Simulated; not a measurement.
Theory: DFT PBE, scalar-relativistic, plane waves, PAW. Settings: cutoff 420 eV, Γ-centred meshes spaced at most about 0.3 Å⁻¹, and about 0.25 Å⁻¹ or finer for metals (2π included), Gaussian smearing. No spin polarisation.

Each guess is relaxed in cell and atoms at zero pressure, on a coarse mesh first where it starts far from rest and then on a converged one. The steps can't lower the symmetry of the start, but it can rise. Energies are static (0 K, no zero-point motion).

Two unrelaxed guesses for InGa3N4:

A.

```
In Ga N
1.0
     3.50985    0.00000    0.00000
     0.00000    3.50985    0.00000
     0.00000    0.00000    9.92735
In Ga N
1 3 4
Direct
  0.50000 0.50000 0.50000
  0.00000 0.00000 0.25000
  0.00000 0.00000 0.75000
  0.50000 0.50000 0.00000
  0.00000 0.00000 0.00000
  0.50000 0.50000 0.25000
  0.00000 0.00000 0.50000
  0.50000 0.50000 0.75000
```

B.

```
In Ga N
1.0
     4.96367    0.00000    0.00000
     0.00000    4.96367    0.00000
     0.00000    0.00000    4.96367
In Ga N
1 3 4
Direct
  0.50000 0.50000 0.50000
  0.00000 0.50000 0.00000
  0.00000 0.00000 0.50000
  0.50000 0.00000 0.00000
  0.50000 0.00000 0.50000
  0.00000 0.00000 0.00000
  0.50000 0.50000 0.00000
  0.00000 0.50000 0.50000
```

**Question.** Do they relax into the same structure? If not, which is lower?

**Answer.** No. A ends lower, by 33 meV/atom. A: P4/mmm at 15.3 Å³/atom → P4/mmm at 10.7 Å³/atom; B: Pm-3m at 15.3 Å³/atom → Pm-3m at 10.7 Å³/atom. Counting N atoms around Ga and In (those within 1.25 times the shortest such distance or 1.15 times the sum of covalent radii), the end of A and the end of B both have In 6, Ga 6. End of A. Conventional cell: a = 3.126 Å, c = 8.760 Å. In has 6 N at 2.21–2.33 Å; Ga on a site of symmetry 4mm has 1 N at 2.06 Å and 5 N at 2.21–2.32 Å; N on a site of symmetry 4/mmm is surrounded by 2 Ga at 2.06 Å and 4 Ga at 2.21 Å; 3 more sites not described. End of B. Conventional cell: a = 4.409 Å. In is surrounded by 6 N at 2.20 Å; Ga is surrounded by 6 N at 2.20 Å; N on a site of symmetry 4/mmm is surrounded by 2 In at 2.20 Å and 4 Ga at 2.20 Å; 1 more site not described.

Ends held by symmetry can be saddle points. Neither end is the lowest form computed: that has In and Ga ordered on zinc blende sites, space group P-43m (No. 215) and lies 0.43 eV/atom below the better end. Even the lowest of the cells shown lies +0.17 eV/atom against the elements. Some candidate types were left out of the draw beforehand, so a known form may be missing.
